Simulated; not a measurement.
The cell is AlIn2Sb3 as one 6-atom ordering (I-4m2) on the zincblende lattice; cell and atoms were relaxed with r2SCAN. Space group I-4m2 (No. 119), tetragonal; conventional cell a = 4.540 Å, c = 19.302 Å, 33.16 Å³ an atom. Al is surrounded by 4 Sb at 2.70 Å; Sb is surrounded by 2 Al at 2.70 Å and 2 In at 2.83 Å; In is surrounded by 4 Sb at 2.82–2.83 Å; Sb is surrounded by 4 In at 2.82 Å.

The questions ask for values computed with an electronic-structure code on this geometry. The calculation is non-magnetic, and the structure need not be a phase that has been made.

Given (8×8×8 mesh): The PBE gap is direct at Γ: 0.15 eV.

Problem. What does PBE+SOC give for the gap (8×8×8 mesh)?

Solution. PBE+SOC gives a direct gap of 0.06 eV at Γ. (With 0.02 eV of smearing so small a gap leaves both edges partly filled, and it could close between the points sampled.) The gap differs by -0.09 eV from PBE's.

Problem. How does the gap change from PBE to r2SCAN (8×8×8)?

Solution. With r2SCAN the gap is 0.61 eV and direct, at Γ. The gap differs by +0.46 eV from PBE's.

Problem. What does HSE06 give for the gap (4×4×4 mesh)?

Solution. With HSE06 the gap is 0.85 eV and direct, at Γ. The gap differs by +0.70 eV from PBE's.

Problem. Roughly how does the cost of the PBE+SOC run (8×8×8) compare with r2SCAN's (8×8×8)?

Solution. About 4 times as much (9 core-minutes against 2 core-minutes, on 4 threads of Arm Neoverse V1, on a shared host).

Problem. What do these levels agree on?

Solution. r2SCAN covers 65 % of the step from PBE to HSE06, while HSE06 needs about 9 times r2SCAN's rough cost (on a coarser mesh). Spin-orbit coupling moves the least or the direct gap by up to 0.09 eV, so it is at the margin where a tenth of an eV counts. Among these functionals the gap stays direct.

Only the levels marked +SOC include spin-orbit coupling.

Small gaps with spin-orbit coupling can be splittings of inverted bands, not the fundamental gap; semilocal functionals often invert bands that the real crystal keeps in order.

Gaps under 0.1 eV (PBE+SOC) can't be told from a closed one: the bands may be in normal order or already inverted, which a gap's size doesn't show.
